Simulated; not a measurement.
Suppose SiO takes space group P-4 (No. 81), with Si on 1a, 2g and 1d; O on 4h. This trial cell of SiO was written down by chemical analogy.

Method: DFT PBE, scalar-relativistic, plane waves, PAW. Cutoff 420 eV, Γ-centred mesh, Gaussian smearing, no spin polarisation.

The zero of energy is the elements' standard structures at the same level (O₂ as a molecule); no fitted shifts are applied.

Task: Which cell and coordinates does it relax to?

Result:

Space group P-4 (No. 81). a = 4.352 Å, b = 4.352 Å, c = 6.748 Å, α = 90.00°, β = 90.00°, γ = 90.00°
```
atom  site  symmetry       x       y       z
  Si    1a      -4.. 0.0000  0.0000  0.0000
  Si    2g       2.. 0.0000  0.5000  0.6889
  Si    1d      -4.. 0.5000  0.5000  0.5000
   O    4h         1  0.7517  0.8511  0.1521
```

Around Si on a site of symmetry -4 lie 4 O at 1.63 Å; around Si on a site of symmetry 2 lie 2 O at 1.66 Å and 2 Si at 2.52 Å; around Si on a second site of symmetry -4 lie 4 Si at 2.52 Å and 4 O at 3.01 Å; around O lie 2 Si at 1.63–1.66 Å, 2 O at 2.52–2.55 Å, 2 O at 2.72 Å and 1 Si at 3.01 Å. Another local minimum with the same sites may exist.

Task: And its energy and gap?

Result: The energy over the elements is −1.737 eV/atom and the gap on the 6×6×4 mesh of the 8-atom cell is 1.75 eV.

The last run used Gaussian smearing of 0.02 eV. Kohn–Sham gaps at this level usually fall short of measured ones. A later test with randomly moved atoms came back to the same energy, though modes that don't fit the test's cell weren't probed. Another cell of the same search, in Imma, lies 74 meV/atom lower, so this cell isn't the stable form at this level.

Timing: 3 of the runs behind this (PBE cell relaxation; inputs of 4 to 8 atoms) took 42 s to 1.7 min of wall time each, on one thread of Arm Neoverse V2. Launch command: `dft run input.yaml --threads 1 --pin off --max-ram 2560MiB --backend cpu --events-out ev --progress --plain --runs-dir out`. The hosts were shared, and the program was a development build.
